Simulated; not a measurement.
# NiBr2, relaxed

Wanted: the geometry at rest of NiBr2 (a structure type of another compound, with these elements put in), relaxing cell and atoms, and its electronic structure there.

Computed, not measured: unnamed code, DFT, PBE, spin-orbit coupling, plane waves, PAW.

The structure is trigonal, space group R-3m (No. 166). Conventional cell: a = 3.702 Å, b = 3.702 Å, c = 17.497 Å, α = 90.00°, β = 90.00°, γ = 120.00°. Ni (site symmetry -3m) is surrounded by 6 Br at 2.59 Å. Br (site symmetry 3m) has 3 Ni at 2.59 Å as nearest neighbours.

Symmetry-reduced, conventional setting; the input below types the cell that was run:

```cif
data_structure
_symmetry_space_group_name_H-M 'R-3m:H'
_symmetry_Int_Tables_number 166
_cell_length_a 3.7017
_cell_length_b 3.7017
_cell_length_c 17.4966
_cell_angle_alpha 90.000
_cell_angle_beta 90.000
_cell_angle_gamma 120.000
_cell_volume 207.63
loop_
_atom_site_label
_atom_site_type_symbol
_atom_site_symmetry_multiplicity
_atom_site_Wyckoff_symbol
_atom_site_fract_x
_atom_site_fract_y
_atom_site_fract_z
_atom_site_occupancy
Ni1 Ni 3 a 0.00000 0.00000 0.00000 1
Br1 Br 6 c 0.33333 0.66667 0.91667 1
```

The first density is read from a saved solution for the starting cell.

The structure above is the start of the run; the results belong to its end.

```
                                      quantity                                                                        value
                                         moves                                                                            9
                                 energy gained                                                                41.7 meV/atom
                                  largest move                                                                  0.36 Å (Br)
          space group (0.01 Å), before / after                                                                  R-3m / R-3m
                                          cell  a = 3.692 Å, b = 3.692 Å, c = 7.365 Å, α = 104.52°, β = 104.52°, γ = 60.00°
                                        volume                                                      27.74 Å³/atom (+20.3 %)
                           pressure at the end                                                                     0.00 GPa
formation energy (elements from separate runs)                                                                -0.39 eV/atom
                                    gap (mesh)                                                            0.87 eV, indirect
                              least direct gap                                                                      1.00 eV
                                 Bader charges                                                         Ni +0.79, Br -0.40 e
                                    net moment                                                             1.99 μB per cell
                                largest moment                                                  1.39 μB on Ni (Bader basin)
```

In words: The volume grew by 20.3 %, and the largest move of an atom is 0.36 Å apart from the change of the cell; the energy fell by 41.7 meV per atom. The shape changed more than that tells: the edges moved by -0, -0, +19 %. By a distance rule the end structure falls into sheets, and the functional has no dispersion term: where only weak forces hold such sheets, the spacing at the end is too wide to trust. It is gapped: 0.87 eV, with the least direct gap at 1.00 eV; within 0.7 eV of the edges the states project mainly on Ni d (60 %) and Br p (39 %) below and Ni d (66 %) and Br p (32 %) above. Set against separate runs on the elements (Ni fcc, solid Br2 (Cmce)), it forms at -0.39 eV per atom, which says nothing yet of rival compounds. Ni loses most charge (+0.79 e on average) and Br gains most (-0.40 e).

Limits of this run: one start, so the state may not be the lowest; gaps of Fe, Co and Ni magnets can come out low on these datasets.

Q: Write an input and a launch command for the first run that leads to these results.

A: The one that was run. It is one of several that fit.

input.yaml

```yaml
crystal:
  lattice:
    - [1.850874, 3.205807, 0.0]
    - [-1.850874, 3.205807, 0.0]
    - [0.0, -2.137202, 5.832202]
  atoms:
    - { symbol: Ni, position: [0.0, 0.0, 0.0], spin: 2, spin_axis: [0.0, -0.34407, 0.93894] }
    - { symbol: Br, position: [0.25, 0.25, 0.75] }
    - { symbol: Br, position: [0.75, 0.75, 0.25] }
kpoints:
  mp_grid: { grid: [6, 6, 6], shift: [0, 0, 0] }
magnetization:
  noncollinear: true
  spin_orbit: true
scf:
  occupations: { method: cold, width: 0.0346 }
  lower_state_search: "off"
hamiltonian:
  pseudopotentials: { kind: paw_fr }
  xc: pbe
basis:
  ecutwfc: 420
  fft_grid_basis: typed
relax:
  max_steps: 80
  cell: { p_target: 0.0 }
  f_tol: 0.03
output:
  forces: true
  stress: true
  eigenvalues: true
  bader: true
  populations: true
  elf: true
  write_potential: true
  volumetric_format: npy
  dos:
    e_range: [-12, 8]
    de: 0.05
    projected: { site_lists: { Br: [Br], Ni: [Ni] } }
    method: { smearing: { sigma: 0.1, scheme: gaussian } }
  write_density: true
checkpoint:
  read: saved_state
```

Run with:

```bash
dft run input.yaml --threads 2 --pin off --max-ram 3584MiB --backend cpu --events-out ev --progress --plain --runs-dir out
```

The run behind this (3 atoms in its input) needed 11 min (wall time) on 2 threads of Arm Neoverse V1, with a peak memory of 0.78 GiB. The host was shared with other jobs. The program was a development build.
